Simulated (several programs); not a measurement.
**CsI (rocksalt) from semi-empirical methods to plane-wave DFT**

CsI in the rocksalt structure, relaxed with r2SCAN in the unnamed code, was computed with several methods. It is cubic, Fm-3m (No. 225); a = 7.786 Å in the conventional setting, 59.01 Å³ an atom. Around Cs lie 6 I at 3.89 Å; around I lie 6 Cs at 3.89 Å. These are computed values for a spin-unpolarised cell that may be hypothetical; none is a measurement.

```
Cs I
1.0
     0.00000    3.89321    3.89321
     3.89321    0.00000    3.89321
     3.89321    3.89321    0.00000
Cs I
1 1
Direct
  0.00000 0.00000 0.00000
  0.50000 0.50000 0.50000
```

Gaps and times are for a single point on this cell; volume and bulk modulus come from each method's own relaxation or energy curve at fixed shape. Times are rough, from shared hosts (Arm Neoverse V2; Intel Xeon Platinum 8488C; NVIDIA H100 80GB HBM3), and each method has its own mesh and cell size. A star marks a curve whose lowest point is an end point. PM6 (MOPAC), PM7 (MOPAC), GFN2-xTB (tblite) treat a cluster of cells at its zone centre, which samples few k points: where these miss a band edge, the gap comes out too large for that reason alone. Gaps from k meshes are read at a limited set of points (mesh, symmetry points, PBE's band edges), so each method's own least gap may be somewhat smaller. Force fields have no electrons; where one was fitted to this phase, its volume and modulus reflect the fit. xTB and the PM methods were fitted mostly to molecules, and can miss a solid's gap by electronvolts. Minimal bases can be far off for gaps. Times of the plane-wave rungs are withheld (a dash), since they come from other jobs, hosts and meshes; the meshes of hybrids and Hartree-Fock don't converge their gaps to the digits shown. GLLB-SC's gap includes the derivative discontinuity. G0W0 is at finite bands, cutoff and mesh. d marks a direct gap, i an indirect one (no mark: not told apart), a dash a value that wasn't computed or didn't pass its checks.

```tsv
method	kind	gap (eV)	own volume (Å³/atom)	bulk modulus (GPa)	atoms computed	processor time
PBEsol	semilocal	–	55.80	–	2	–
ffield.eim (LAMMPS)	force field	–	–	–	2	–
PM7 (MOPAC)	semi-empirical	9.52	–	–	cluster	–
PM6 (MOPAC)	semi-empirical	9.53	–	–	cluster	–
light PBE (260 eV, its own mesh)	light plane-wave	3.90 d	–	–	2	0.69 s
GFN2-xTB (tblite)	tight binding	6.17	–	–	cluster	–
PBE	semilocal	3.92 d	60.28	8	2	–
LDA	semilocal	3.56 d	51.91	–	2	–
PBE/SZV (CP2K)	small basis	3.18 d	64.41*	–	2	–
r2SCAN	semilocal	4.48 d	59.01	10	2	–
GLLB-SC (GPAW)	model potential	7.56	–	–	2	–
PBE/DZVP (CP2K)	small basis	3.88 d	60.81	9	2	–
PBE+SOC	semilocal	3.61 d	–	–	2	–
PBE/single zeta (GPAW)	small basis	3.85 d	–	–	2	–
G0W0@r2SCAN (260 eV screening cutoff)	many-body	6.39	–	–	2	–
G0W0@PBE0 (180 eV screening cutoff)	many-body	6.75	–	–	2	–
PBE0	hybrid	5.59 d	–	–	2	–
HSE06	hybrid	4.89 d	59.70	–	2	–
G0W0@HSE06 (180 eV screening cutoff)	many-body	6.52	–	–	2	–
DDH-PBE0	hybrid	6.37 d	–	–	2	–
r2SCANh	hybrid	5.02 d	–	–	2	–
G0W0@LDA (140 eV screening cutoff)	many-body	5.85	–	–	2	–
HSE06+SOC	hybrid	4.55 d	–	–	2	–
G0W0@PBE (220 eV screening cutoff)	many-body	6.08	–	–	2	–
```

Against HSE06 (4.89 eV) the nearest gap at the points sampled is that of r2SCANh (+0.14 eV) and the farthest that of PM6 (MOPAC) (+4.64 eV). HSE06 is only a yardstick of convenience: for gaps this wide it usually falls short of measured ones, so a larger value can be the better one.

Volumes against r2SCAN's: PBEsol -5.4 %, PBE +2.2 %, LDA -12.0 %, PBE/DZVP (CP2K) +3.0 %, HSE06 +1.2 %.

Runs without a result: GFN1-xTB (tblite) (single point).

Only the rows marked +SOC include spin-orbit coupling.
